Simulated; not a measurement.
# RaS (rocksalt): other levels of theory at one geometry

The task here is to estimate one member of a computed series from the others.

Program: an electronic-structure code. Level of theory: DFT at several levels, plane waves, PAW. These are calculated values, not measurements.

2 further runs of the same task are left out: 1 that didn't finish, 1 set aside as unsound or not needed.

## The system as given

The structure is cubic, space group Fm-3m (No. 225). The conventional cell has a = 6.625 Å, b = 6.625 Å, c = 6.625 Å, α = 90.00°, β = 90.00°, γ = 90.00°. Ra (site symmetry m-3m) has 6 S at 3.31 Å as nearest neighbours. S (site symmetry m-3m) has 6 Ra at 3.31 Å as nearest neighbours.

As a file:

```
Ra S
1.0
     0.00000    3.31270    3.31270
     3.31270    0.00000    3.31270
     3.31270    3.31270    0.00000
Ra S
1 1
Cartesian
  3.3127 3.3127 3.3127
  0.0000 0.0000 0.0000
```

This cell comes from an earlier session at PBE: 36.353 Å³/atom at 0.01 GPa, on a 6×6×6 mesh, mesh gap 2.44 eV.

Levels to run: PBE+SOC; r²SCAN; PBEsol; LDA. Hardware: 2 threads of Arm Neoverse V2, shared host.

Set-up of the first run:

The input, input.yaml:

```yaml
crystal:
  lattice:
    - [0.0, 3.3126955136, 3.3126955136]
    - [3.3126955136, 0.0, 3.3126955136]
    - [3.3126955136, 3.3126955136, 0.0]
  atoms:
    - { symbol: Ra, position: [0.5, 0.5, 0.5] }
    - { symbol: S, position: [0.0, 0.0, 0.0] }
basis:
  ecutwfc: 600
  ecutrho_ratio: 5
kpoints:
  mp_grid: { grid: [6, 6, 6] }
hamiltonian:
  xc: pbe
scf:
  occupations: { method: gaussian, width: 0.05 }
output:
  forces: true
  stress: true
  eigenvalues: true
  populations: true
  dos: { projected: true, de: 0.02 }
  write_density: true
  write_potential: true
  elf: true
  volumetric_format: npy
magnetization:
  noncollinear: true
  spin_orbit: true
```

On the command line:

```bash
$ dft run input.yaml --threads 2 --pin off --max-ram 3072MiB --backend cpu --events-out ev --progress --plain --runs-dir out
```

Among the steps run: PBE+SOC; r²SCAN; PBEsol; LDA.

One table of the session follows, with a row left open; its other results are not shown here.

```
  level  gap on the mesh (eV)  pressure (GPa)
    PBE                  2.44             0.0
    LDA                     ?               ?
 PBEsol                  2.31            -1.7
PBE+SOC                  2.26            -0.1
 r²SCAN                  2.78            -0.1
```

Q: Estimate the row for LDA from the others.

**Answer.** gap on the mesh (eV): 2.23; pressure (GPa): -2.8. In the column «gap on the mesh (eV)» it is the lowest.

The pressure runs from -2.8 GPa (LDA) to 0.0 GPa (PBE); a negative pressure means that level wants a smaller cell, a positive one a larger cell. The gap is widest with r²SCAN (2.78 eV) and narrowest with LDA (2.23 eV). Total energies of different levels have different zeros and can't be compared.
